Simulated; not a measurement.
## What a trial cell of NiBi3 relaxes into

Theory: DFT PBE, scalar-relativistic, plane waves, PAW. Cutoff 420 eV, Γ-centred k mesh, Gaussian smearing, no spin polarisation in the final step.

NiBi3 was placed on the Cu3Au (L1_2) structure type (Pm-3m, No. 221), with Ni in place of Au, Bi in place of Cu, at a guessed volume.

```
CELL_PARAMETERS angstrom
4.75193 0.00000 0.00000
0.00000 4.75193 0.00000
0.00000 0.00000 4.75193
ATOMIC_POSITIONS crystal
Ni 0.00000 0.00000 0.00000
Bi 0.00000 0.50000 0.50000
Bi 0.50000 0.00000 0.50000
Bi 0.50000 0.50000 0.00000
```

Cell and atoms relax at zero pressure; the relaxation can't lower the symmetry of the start.

The zero of energy is the elements' standard structures at the same level; no fitted shifts are applied.

(1) Describe the relaxed structure.

(2) What are its volume, energy, density and gap?

Results:

(1) It keeps Pm-3m (No. 221). The result has the Cu3Au (L1_2) structure. Conventional cell: a = 4.730 Å. Ni has 12 Bi at 3.34 Å; Bi has 4 Ni at 3.34 Å and 8 Bi at 3.34 Å.

Space group Pm-3m (No. 221). a = 4.730 Å, b = 4.730 Å, c = 4.730 Å, α = 90.00°, β = 90.00°, γ = 90.00°
| atom | site | symmetry | x | y | z |
| --- | --- | --- | --- | --- | --- |
| Ni | 1a | m-3m | 0.0000 | 0.0000 | 0.0000 |
| Bi | 3c | 4/mm.m | 0.0000 | 0.5000 | 0.5000 |

(2) The volume per atom is 26.46 Å³ and the density is 10.76 g/cm³. The energy over the elements is 0.42 eV/atom and the gap on the 10×10×10 mesh is 0 eV (a metal).

The final run used a 10×10×10 mesh on its 4-atom cell and 0.10 eV smearing. For metals, differences of a few meV/atom aren't resolved. Spin–orbit coupling is left out. Symmetry constrained the relaxation, so the result can be a saddle point. The steps took roughly 40 core-seconds in all.

Cost: 2 runs of about 0.59 core-minutes in all, on Intel Xeon Platinum 8581C (Emerald Rapids) (shared hosts).